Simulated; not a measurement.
What strain does to Li2ICl (ordering on rocksalt)

Li2ICl, ordered on the rocksalt lattice (P4/mmm) with 4 atoms a cell, relaxed with r2SCAN. It is tetragonal, P4/mmm (No. 123); conventional cell a = 4.019 Å, c = 5.575 Å, 22.52 Å³ an atom. Cl is surrounded by 6 Li at 2.79–2.84 Å; Li is surrounded by 2 Cl at 2.79 Å and 4 I at 2.84 Å; I is surrounded by 6 Li at 2.79–2.84 Å; Li is surrounded by 2 I at 2.79 Å and 4 Cl at 2.84 Å.

The axes x, y and z are those of this cell:
```
CELL_PARAMETERS angstrom
4.01949 0.00000 0.00000
0.00000 4.01949 0.00000
0.00000 0.00000 5.57452
ATOMIC_POSITIONS crystal
Cl 0.00000 0.00000 0.00000
Li 0.00000 0.00000 0.50000
I 0.50000 0.50000 0.50000
Li 0.50000 0.50000 0.00000
```

Unstrained: With PBE the gap is 4.636 eV and direct, at R. A second conduction valley, at Γ, lies only 23 meV higher, so their order isn't settled. The r2SCAN gap is direct at R: 5.289 eV. The HSE06 gap is direct at R: 5.639 eV. Meshes: PBE 6×6×6, r2SCAN 6×6×6, HSE06 4×4×4. Strains are changes of length per length. After each strain the atoms were relaxed again with r2SCAN within the symmetry that the strain leaves, so tilts or polar shifts that break it weren't tested; points keep the names that they have in the unstrained zone. Spin-unpolarised throughout. Whether this structure exists isn't addressed.

Changes of the least gap in eV (an overlap counts as a negative gap):
```json
{"strain": "biaxial -4.17 % in x and y, z held", "volume change (%)": "-8.2", "space group": "P4/mmm", "PBE": "-0.233", "r2SCAN": "-0.232", "HSE06": "-0.242", "energy rise, r2SCAN (meV/atom)": "16.7"}
```

Biaxial -4.17 % in x and y, z held. HSE06: the gap goes from 5.639 to 5.397 eV (-0.242 eV). Stress change with r2SCAN, compression positive: xx +3.23, yy +3.23, zz +1.45 GPa.

Spin-orbit coupling is left out, which matters wherever the heavy atoms make up the band edges.

The meshes of the hybrids are coarse, so their gaps aren't converged to the digits shown.

Wall times with 4 atoms in the input: PBE band structure, 4.6 s on 2 threads; PBE single point, 7.7 s on 4 threads; r2SCAN single point (2 runs), 7.4 to 16 s each on 2 to 4 threads; r2SCAN relaxation, 17 s on 2 threads; PBE relaxation, 17 s on 2 threads; HSE06 single point (2 runs), 68 s to 3.3 min each on 2 to 4 threads. They ran on Arm Neoverse V1 (where recorded). Launch command of the longest: `dft run input.yaml --threads 4 --pin off --max-ram 3686MiB --backend cpu --events-out ev --progress --plain --runs-dir out`. The times give a sense of scale, and aren't a controlled comparison. Some hosts were shared, and the program was a development build.
